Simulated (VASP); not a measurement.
# MgO: O into a neighbouring O vacancy

How hard is this move in MgO: O into a neighbouring O vacancy? Both ends are relaxed first, then a band of images between them. The start is a computed cell from the Materials Project.

Method: PBEsol; plane waves and PAW (Mg, O), in VASP 6.6.1.

## (1) The host crystal

Symmetry: Fm-3m, No. 225, cubic system. Conventional cell: a = 4.194 Å, b = 4.194 Å, c = 4.194 Å, α = 90.00°, β = 90.00°, γ = 90.00°. Mg has 6 O at 2.10 Å nearest. Nearest to O lie 6 Mg at 2.10 Å. Farther neighbours and most contacts between anions are not listed.

Structure file:

```xyz
2
Lattice="0.0000 2.0970 2.0970 2.0970 0.0000 2.0970 2.0970 2.0970 0.0000" Properties=species:S:1:pos:R:3 pbc="T T T"
Mg    0.0000    0.0000    0.0000
O     2.0970    2.0970    2.0970
```

## (2) Relax the host

The later steps need the crystal at this functional's own lattice; a raised cutoff keeps the stress reliable while the cell changes.

File INCAR:

```
SYSTEM = MgO
PREC = Accurate
ENCUT = 520
EDIFF = 1E-06
NELM = 120
ISMEAR = 0
SIGMA = 0.1
LREAL = .FALSE.
ALGO = Normal
GGA = PS
NBANDS = 10
LORBIT = 11
LWAVE = .FALSE.
LCHARG = .FALSE.
KPAR = 6
LASPH = .TRUE.
IBRION = 2
NSW = 40
ISIF = 3
EDIFFG = -0.02
POTIM = 0.4
```

File POSCAR:

```
MgO
1.0
    0.0000000000      2.0970013927      2.0970013927
    2.0970013927      0.0000000000      2.0970013927
    2.0970013927      2.0970013927      0.0000000000
Mg O
1 1
Direct
    0.0000000000      0.0000000000      0.0000000000
    0.5000000000      0.5000000000      0.5000000000
```

File KPOINTS:

```
Automatic mesh
0
Gamma
8 8 8
0 0 0
```

Potentials, in the order of the species: Mg and O (PBE family, release 64).

The run is started by

```
mpirun -np 6 vasp_std
```

The log of the run:

```text
[banner, memory and clock lines left out]
running    6 mpi-ranks, on    1 nodes
 distrk:  each k-point on    1 cores,    6 groups
 distr:  one band on    1 cores,    1 groups

 POSCAR found type information on POSCAR MgO
 POSCAR found :  2 types and       2 ions
|                                                                             |
|           W    W    AA    RRRRR   N    N  II  N    N   GGGG   !!!           |
|           W    W   A  A   R    R  NN   N  II  NN   N  G    G  !!!           |
|           W    W  A    A  R    R  N N  N  II  N N  N  G       !!!           |
|           W WW W  AAAAAA  RRRRR   N  N N  II  N  N N  G  GGG   !            |
|           WW  WW  A    A  R   R   N   NN  II  N   NN  G    G                |
|           W    W  A    A  R    R  N    N  II  N    N   GGGG   !!!           |
|                                                                             |
|     For optimal performance we recommend to set                             |
|       NCORE = 2 up to number-of-cores-per-socket                            |
|     NCORE specifies how many cores store one orbital (NPAR=cpu/NCORE).      |
|     This setting can greatly improve the performance of VASP for DFT.       |
|     The default, NCORE=1 might be grossly inefficient on modern             |
|     multi-core architectures or massively parallel machines. Do your        |
|     Unfortunately you need to use the default for GW and RPA                |
|     calculations (for HF NCORE is supported but not extensively tested      |
|     yet).                                                                   |
|                                                                             |

|                                                                             |
|               ----> ADVICE to this user running VASP <----                  |
|                                                                             |
|     You enforced a specific xc type in the INCAR file but a different       |
|     [... a line on the potential file left out ...]
|     I HOPE YOU KNOW WHAT YOU ARE DOING!                                     |
|                                                                             |

 LDA part: xc-table for (Slater+PW92), standard interpolation
 POSCAR, INCAR and KPOINTS ok, starting setup
 FFT: planning ... GRIDC
 FFT: planning ... GRID_SOFT
 FFT: planning ... GRID
 WAVECAR not read
 entering main loop
       N       E                     dE             d eps       ncg     rms          rms(c)
DAV:   1     0.137387680625E+02    0.13739E+02   -0.46713E+03   684   0.715E+02
DAV:   2    -0.133179492420E+02   -0.27057E+02   -0.26421E+02   640   0.140E+02
DAV:   3    -0.138985338115E+02   -0.58058E+00   -0.58031E+00   688   0.190E+01
DAV:   4    -0.138998730063E+02   -0.13392E-02   -0.13392E-02   644   0.102E+00
DAV:   5    -0.138998772131E+02   -0.42068E-05   -0.42068E-05   660   0.575E-02    0.668E+00
DAV:   6    -0.125475743843E+02    0.13523E+01   -0.77973E+00   584   0.165E+01    0.218E+00
DAV:   7    -0.125244079959E+02    0.23166E-01   -0.42038E-02   618   0.209E+00    0.129E+00
DAV:   8    -0.125112113988E+02    0.13197E-01   -0.21418E-02   586   0.183E+00    0.189E-01
DAV:   9    -0.125110416712E+02    0.16973E-03   -0.19247E-04   652   0.109E-01    0.130E-01
DAV:  10    -0.125109878521E+02    0.53819E-04   -0.33865E-04   624   0.150E-01    0.552E-03
DAV:  11    -0.125109888212E+02   -0.96903E-06   -0.38731E-06   610   0.152E-02
   1 F= -.12510989E+02 E0= -.12510989E+02  d E =-.125110E+02
 curvature:   0.00 expect dE= 0.000E+00 dE for cont linesearch  0.000E+00
 trial: gam= 0.00000 g(F)=  0.600E-62 g(S)=  0.260E-02 ort = 0.000E+00 (trialstep = 0.100E+01)
 search vector abs. value=  0.260E-02
 bond charge predicted
       N       E                     dE             d eps       ncg     rms          rms(c)
DAV:   1    -0.125202997888E+02   -0.93119E-02   -0.16036E-01   598   0.342E+00    0.679E-01
DAV:   2    -0.125122720260E+02    0.80278E-02   -0.51967E-02   604   0.142E+00    0.670E-02
DAV:   3    -0.125122087721E+02    0.63254E-04   -0.55485E-04   598   0.232E-01    0.384E-02
DAV:   4    -0.125121699509E+02    0.38821E-04   -0.43519E-05   616   0.582E-02    0.118E-02
DAV:   5    -0.125121676600E+02    0.22909E-05   -0.73286E-06   572   0.177E-02    0.245E-03
DAV:   6    -0.125121677167E+02   -0.56699E-07   -0.13676E-07   304   0.257E-03
   2 F= -.12512168E+02 E0= -.12512168E+02  d E =-.117890E-02
 trial-energy change:   -0.001179  1 .order   -0.001183   -0.002601    0.000234
 step:   0.9166(harm=  0.9174)  dis= 0.00000  next Energy=   -12.512177 (dE=-0.119E-02)
 reached required accuracy - stopping structural energy minimisation
```

Wall time 2.6 s (6 MPI ranks of AMD EPYC 9R45, shared host); peak memory 0.68 GiB.

Lines that name or quote the potential files are left out of all logs, and their timing lines are given in words.

Parts of OUTCAR (step 2):

```text
ion  position               nearest neighbor table
   1  0.000  0.000  0.000-   2 2.10   2 2.10   2 2.10   2 2.10   2 2.10   2 2.10
   2  0.500  0.500  0.500-   1 2.10   1 2.10   1 2.10   1 2.10   1 2.10   1 2.10

  LATTYP: Found a face centered cubic cell.
 ALAT       =     4.1940027854

 Subroutine GETGRP returns: Found 48 space group operations
 (whereof 48 operations were pure point group operations)

The static configuration has the point symmetry O_h .

 Found     29 irreducible k-points:

   k-points           NKPTS =     29   k-points in BZ     NKDIM =     29   number of bands    NBANDS=     10

   dimension x,y,z NGX =    24 NGY =   24 NGZ =   24
   dimension x,y,z NGXF=    48 NGYF=   48 NGZF=   48

   ENCUT  =  520.0 eV  38.22 Ry    6.18 a.u.   5.51  5.51  5.51*2*pi/ulx,y,z

   NELECT =       8.0000    total number of electrons

 k-points in reciprocal lattice and weights: Automatic mesh
   0.00000000  0.00000000  0.00000000       0.002
   0.12500000  0.00000000  0.00000000       0.016
   0.25000000  0.00000000  0.00000000       0.016
   0.37500000  0.00000000  0.00000000       0.016
   0.50000000  0.00000000  0.00000000       0.008
   0.12500000  0.12500000  0.00000000       0.012
   0.25000000  0.12500000  0.00000000       0.047
   0.37500000  0.12500000  0.00000000       0.047
   0.50000000  0.12500000  0.00000000       0.047
[...]
-0.37500000  0.50000000  0.12500000       0.023
  -0.25000000  0.50000000  0.25000000       0.012

 average (electrostatic) potential at core
       1 -34.6632       2 -69.5590

 E-fermi :   3.5556

 k-point     1 :       0.0000    0.0000    0.0000
  band No.  band energies     occupation
      1     -14.1372      2.00000
      2       3.0721      2.00000
      3       3.0721      2.00000
      4       3.0721      2.00000
      5       7.7126      0.00000
      6      18.7076      0.00000
      7      18.7076      0.00000
      8      18.7076      0.00000
      9      22.5519      0.00000
    ...

 k-point     2 :       0.1250    0.0000    0.0000
  band No.  band energies     occupation
      1     -13.9703      2.00000
      2       2.1014      2.00000
      3       2.9672      2.00000
      4       2.9672      2.00000
      5       8.6335      0.00000
      6      17.0158      0.00000
      7      19.0694      0.00000
      8      19.0694      0.00000
      9      23.4735      0.00000
    ...

 k-point     3 :       0.2500    0.0000    0.0000
  band No.  band energies     occupation
      1     -13.5366      2.00000
      2       0.3748      2.00000
      3       2.7256      2.00000
      4       2.7256      2.00000
      5      10.0665      0.00000
      6      15.4892      0.00000
      7      19.5783      0.00000
      8      19.5783      0.00000
      9      23.0736      0.00000
    ...

  Total       -0.0190939     -0.0190939     -0.0190939      0.0000000      0.0000000      0.0000000
  in kB       -1.6385493     -1.6385493     -1.6385493      0.0000000      0.0000000      0.0000000
  external PRESSURE =      -1.6385493 kB  Pullay stress =       0.0000000 kB

  energy-cutoff  :      520.00
  volume of cell :       18.67
      direct lattice vectors                 reciprocal lattice vectors
    -0.000000000  2.105579143  2.105579143    -0.237464358  0.237464358  0.237464358
     2.105579143 -0.000000000  2.105579143     0.237464358 -0.237464358  0.237464358
     2.105579143  2.105579143  0.000000000     0.237464358  0.237464358 -0.237464358

 POSITION                                       TOTAL-FORCE (eV/Angst)
 -----------------------------------------------------------------------------------
      0.00000      0.00000      0.00000         0.000000      0.000000      0.000000
      2.10558      2.10558      2.10558        -0.000000     -0.000000     -0.000000
 -----------------------------------------------------------------------------------
    total drift:                               -0.000000     -0.000000      0.000000

  FREE ENERGIE OF THE ION-ELECTRON SYSTEM (eV)
  ---------------------------------------------------
  free  energy   TOTEN  =       -12.5121677167 eV

  energy  without entropy=      -12.5121677167  energy(sigma->0) =      -12.51216772

 reached required accuracy - stopping structural energy minimisation

 total charge
# of ion       s       p       d       tot
------------------------------------------
    1        0.150   0.181   0.080   0.412
    2        1.538   3.541   0.000   5.079
--------------------------------------------------
tot          1.688   3.723   0.080   5.490

[... 3 further parts left out ...]
```

CONTCAR:

```
MgO
   1.00000000000000
    -0.0000000000000000    2.1055791425551371    2.1055791425551371
     2.1055791425551371   -0.0000000000000000    2.1055791425551371
     2.1055791425551371    2.1055791425551371    0.0000000000000000
  Mg              O
     1     1
Direct
     0.0000000000000000    0.0000000000000000    0.0000000000000000
     0.5000000000000000    0.5000000000000000    0.5000000000000000
```

The gap is read on the k-mesh alone, so it is an upper bound where the band edges lie off the mesh. The PAW data sets were made with PBE, which is usual practice but a small mismatch for other functionals. The run keeps the 48 symmetry operations of its start, so it cannot find a distortion of lower symmetry.

The steps of the relaxation:

```
step  energy less that of the first step (eV)  largest force (eV/Å)  pressure (GPa)  volume (Å³)
   1                                   0.0000                0.0000            1.84        18.44
   2                                  -0.0012                0.0000           -0.16        18.67
```

```
conventional cell, symmetrised  before  after  change
                         a (Å)   4.194  4.211  +0.4 %
                         b (Å)   4.194  4.211  +0.4 %
                         c (Å)   4.194  4.211  +0.4 %
              volume (Å³/atom)    9.22   9.34  +1.2 %
```

The relaxed structure:

```
Mg O
1.0
     0.00000    2.10558    2.10558
     2.10558    0.00000    2.10558
     2.10558    2.10558    0.00000
Mg O
1 1
Cartesian
  0.0000 0.0000 0.0000
  2.1056 2.1056 2.1056
```

This step gave:

* electronic cycles: 17
* electrons: 8
* free energy (TOTEN): -12.51 eV
* Fermi energy: 3.556 eV
* metallic: no
* gap on the k-mesh: 4.641 eV
* least direct gap on the k-mesh: 4.641 eV

The run ended after 2 ionic steps, 0.001 eV below its first step, once forces and stress met EDIFFG = -0.02.

(Continued in part 2 of 6.)

[Lines on the potential files, build, host, timing and source positions are cut from VASP's logs without a mark.]

[Logs are printed without paths, hosts, clocks, repeated set-up lines and the standing remarks that a program may print on its own settings, such as how far it seeks lower states.]

[Hosts, paths, dates, database ids (printed as entryN), source tags and the programs' standing remarks are cut or masked in the printed files.]

[Runs that stopped without an error message from VASP are left out.]
